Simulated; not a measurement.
## Electric field gradients in Li₂CuAu

The calculation used DFT PBE, scalar-relativistic, plane waves, PAW. Settings: 420 eV plane-wave cutoff, Γ-centred 14×14×8 mesh, Fermi-Dirac smearing of 0.15 eV. No spin polarisation.

Equilibrium structure at this level:
```yaml
crystal:
  lattice:
    - [3.23838, 0.00000, 0.00000]
    - [0.00000, 3.23838, 0.00000]
    - [0.00000, 0.00000, 5.44378]
  atoms:
    - { symbol: Li, position: [0.00000, 0.00000, 0.74804] }
    - { symbol: Li, position: [0.00000, 0.00000, 0.25196] }
    - { symbol: Cu, position: [0.50000, 0.50000, 0.50000] }
    - { symbol: Au, position: [0.50000, 0.50000, 0.00000] }
```

The cell was built by swapping an element in a database structure (itself possibly hypothetical) and relaxing; it need not be the stable form of this composition. In a metal these results depend on the k mesh and the smearing. Spin–orbit coupling is left out, which matters for gradients at heavy nuclei.

**Question.** Give V_zz (10²¹ V/m²) and the asymmetry η at each distinct site.

**Answer.**
```csv
atom,V_zz,η
Li (atom 1),0.103,0.00
Cu (atom 3),-2.70,0.00
Au (atom 4),-11.31,0.00
```

Cost: the run behind this (4 atoms in its input, 2 SCF iterations) needed 11 s of wall time on one thread (processor not recorded). The program was a development build.
